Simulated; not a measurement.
## VO, settings compared

The command:

```bash
dft run input.yaml --threads 1 --pin off --max-ram 2560MiB --backend cpu --events-out ev --progress --plain --runs-dir out
```

input.yaml:

```yaml
crystal:
  lattice:
    - [0.0, 2.022104, 2.022104]
    - [2.022104, 0.0, 2.022104]
    - [2.022104, 2.022104, 0.0]
  atoms:
    - { symbol: V, position: [0.5, 0.5, 0.5] }
    - { symbol: O, position: [0.0, 0.0, 0.0] }
  symmetry: { tolerance: 0.0003 }
kpoints:
  mp_grid: { grid: [8, 8, 8], shift: [0, 0, 0] }
magnetization:
  spin_polarized: false
scf:
  occupations: { method: fermi_dirac }
hamiltonian:
  pseudopotentials: { kind: paw }
  xc: r2scan
basis:
  ecutwfc: 500
output:
  forces: true
  stress: true
  eigenvalues: true
relax:
  max_steps: 40
  cell: {}
```

Origin of the cell: a known structure type with other elements, at an estimated volume, so it need not be a known compound.

The smearing width isn't typed, so it takes its default of 0.1 eV.

Output of this run (shortened):

```
Pseudopotentials: kind: paw
Pseudopotential: V, paw, valence charge 13, recommended cutoff 500 eV (meta_gga), V.paw
Pseudopotential: O, paw, valence charge 6, recommended cutoff 500 eV (meta_gga), O.paw
Functional definition: r2SCAN
  exchange = r2scan_x(k0 = k0, k1 = k1, a1 = a1)
  correlation = r2scan_c
Crystal: 2 atoms, lattice volume = 16.536 Å³
Basis set: ecut = 500 eV, 411 PW (Γ), exchange–correlation on 96×96×96 points (64 copies of the dense FFT grid, shifted against one another)
Bands: 14, of which v1, the nominal top of the filled ones, is band 10 counted from 1 (9 counted from 0)
Symmetry: 48 space group operations
Space group: Fm-3m (ITA 225), of the structure as read, at distance tolerance 7.6e-4 Å
[… 7 lines left out …]
Initial density: superposition of atomic densities (neutral atoms: chi_scale 0, normalization atom), corrected by the library's trained network
Functional: x = r2scan, c = r2scan; τ floored in thin density (d = 2e-4 eV/Å³)
SCF iter   1: F=—  HF=-3486.060930 eV  Δρ=1.90e-2  dr2=3.47e-2  dr2_τ=1.51e-1
SCF iter   2: F=—  HF=-3486.234437 eV  Δρ=1.15e-2  dr2=9.91e-3  dr2_τ=1.17e-3
SCF iter   3: F=—  HF=-3486.238439 eV  Δρ=5.68e-3  dr2=1.65e-3  dr2_τ=5.14e-4
SCF iter   4: F=—  HF=-3486.239506 eV  Δρ=3.17e-3  dr2=1.17e-3  dr2_τ=1.31e-4
SCF iter   5: F=—  HF=-3486.239427 eV  Δρ=4.10e-4  dr2=2.08e-5  dr2_τ=1.34e-6
SCF iter   6: F=—  HF=-3486.239431 eV  Δρ=4.87e-5  dr2=1.88e-7  dr2_τ=2.27e-8
SCF iter   7: F=—  HF=-3486.239431 eV  Δρ=3.53e-5  dr2=1.64e-7  dr2_τ=1.04e-8
SCF iter   8: F=-3486.239431 eV  HF=-3486.239431 eV  Δρ=1.50e-5  dr2=2.92e-8  dr2_τ=8.38e-10
relax step   1: F+E_penalty+E_count = -3486.239431 eV  Δ(F+E_penalty+E_count) = +0.000e0 eV  max|allowed force component| = 0.0 eV/Å  Δτ_max = 0.0000 Å  P = +27.425 GPa  Ω = 16.536 Å³  (8 SCF […]
relax step   2: F+E_penalty+E_count = -3486.334455 eV  Δ(F+E_penalty+E_count) = -9.502e-2 eV  max|allowed force component| = 0.0 eV/Å  Δτ_max = 0.0000 Å  P = +11.083 GPa  Ω = 17.349 Å³  energ […]
relax step   3: F+E_penalty+E_count = -3486.356532 eV  Δ(F+E_penalty+E_count) = -2.208e-2 eV  max|allowed force component| = 0.0 eV/Å  Δτ_max = 0.0000 Å  P = +1.387 GPa  Ω = 17.947 Å³  energy […]
relax step   4: F+E_penalty+E_count = -3486.356846 eV  Δ(F+E_penalty+E_count) = -3.137e-4 eV  max|allowed force component| = 0.0 eV/Å  Δτ_max = 0.0000 Å  P = +0.090 GPa  Ω = 18.036 Å³  energy […]
relax step   5: F+E_penalty+E_count = -3486.356841 eV  Δ(F+E_penalty+E_count) = +4.738e-6 eV  max|allowed force component| = 0.0 eV/Å  Δτ_max = 0.0000 Å  P = -0.001 GPa  Ω = 18.042 Å³  energy […]
relax step   6: F+E_penalty+E_count = -3486.358414 eV  Δ(F+E_penalty+E_count) = -1.573e-3 eV  max|allowed force component| = 0.0 eV/Å  Δτ_max = 0.0000 Å  P = -0.008 GPa  Ω = 18.042 Å³  stress off target by 7.81e-3 GPa […]
SCF 6 converged in 8 iterations: F = -3486.358414 eV  dr2 = 2.06e-13
basis re-selected at this cell: Δ(F+E_penalty+E_count) = -1.573e-3 eV, ΔP = -0.006 GPa vs the last step (what re-selecting the basis moved, of the pressure what is left beyond the Pulay corre […]
SCF converged after 8 iterations
Free energy (F): -3486.358414 eV
Harris-Foulkes:  -3486.358414 eV  (|F-HF|=9.09e-13)
Internal energy: -3486.284652 eV  (E = F + TS)
E sigma→0 (E₀):  -3486.321533 eV
Entropy (-TS):   -0.073762 eV (-36.881 meV/atom)
Fermi energy:    18.522841 eV
--- Per-component energies (eV) ---
  E_band       = -126.890507
  E_kinetic    = 516.410047
  E_local      = -1076.628023  (includes V_loc(G=0)·N_el)
  E_nonlocal   = 5.860197
  E_hartree    = 471.864816
  E_xc         = -200.110990
  E_vxc        = -289.338236  (∫ρ·V_xc dr)
  E_paw        = -1284.018846  (= ΣΔE_a)
  E_vpaw       = -245.525803  (= ΣTr[D̂ρ^β])
  E_aug_tail   = 0.001182  (compensation charges beyond the density's cutoff)
  E_vtau       = 18.600509  (kinetic-family band-sum trace: ∫τ·v_τ [+ j·A + Jᵃ·Aᵃ] dr)
  E_ewald      = -1919.365313
  E_core_change = -0.297722  (= ΣΔE_core)
  E_smearing   = -0.073762  (= −TS)
  Σ components = -3486.358414   (vs F -3486.358414, Δ=0.00e0)
--- Forces (eV/Å), atoms counted from 1 ---
  atom   1  V      0.000000     0.000000     0.000000
  atom   2  O     -0.000000     0.000000     0.000000
  max |Σ_I F_I| component: 0.0 eV/Å
--- Stress (GPa, compression-positive) ---
       -0.007806      -0.000000      -0.000000
       -0.000000      -0.007806      -0.000000
       -0.000000      -0.000000      -0.007806
  P = ⅓ Tr σ = -0.0078 GPa (-0.078 kbar)
--- Relaxed structure (5 steps of the walk, 5 accepted, 1 SCFs on fresh bases) ---
  F+E_penalty+E_count = -3486.358414 eV   max|allowed force component| = 0.0 eV/Å   (the final SCF, on the basis selected at the relaxed cell)
  cell:  # Å, volume = 18.0417 Å³
    - [0.0, 2.081690, 2.081690]
    - [2.081690, 0.0, 2.081690]
    - [2.081690, 2.081690, 0.0]
  atoms:
    - { symbol: V, position: [0.5, 0.5, 0.5] }
    - { symbol: O, position: [0.0, 0.0, 0.0] }
```

The same input was run again with these changes:

1. `scf.mixing.preconditioner` default → local_kerker
2. `kpoints.mp_grid.grid` [8, 8, 8] → [3, 3, 3]; `basis.ecutwfc` 500 → "400 eV"; `relax.f_tol` default → 0.001; `relax.max_displacement` default → 0.1
3. `hamiltonian.hubbard` default → { sites: [{ species: V, l: d, u_eff: 8.0 }], double_counting: fll }; `scf.occupations.method` fermi_dirac → cold; `scf.occupations.width` default → 0.025
4. `scf.convergence.dr2_threshold` default → 1.0e-08; `scf.occupations.method` fermi_dirac → tetrahedron_uncorrected

| run | end | SCF iterations | volume (Å³/atom) | max force component (eV/Å) | gap on mesh (eV) | moment (μB) | ΔE(σ→0) (meV/atom) |
| --- | --- | --- | --- | --- | --- | --- | --- |
| base | converged | 40 | 9.02 | 0.000 | – | – | 0 |
| 1 | converged | 37 | 9.02 | 0.000 | – | – | 0.00 |
| 2 | converged | 57 | 9.15 | 0.000 | – | – | 120.38 |
| 3 | converged | 41 | 9.52 | 0.000 | – | – | – |
| 4 | converged | 41 | 9.06 | 0.000 | – | – | 46.98 |

Energies are compared only where functional, datasets, charge and starting cell are the same.

Not properties of the system: run 2 (too coarse or loose: `kpoints.mp_grid.grid` = [3, 3, 3]).

Caveats of the base run: no spin polarisation, so a magnetic state may lie lower; the k mesh is coarse if the cell is a metal; the relaxation held the start's symmetry, so the end may be a saddle point.

Run 2: the cutoff lies below the datasets' advice.
Run 4: forces and stress under tetrahedra may miss the slope of the energy.

The base run took 8.6 s on 1 thread of Intel(R) Xeon(R) Platinum 8488C (Sapphire Rapids) (shared host), peak memory 0.41 GiB, from the program's own first density.
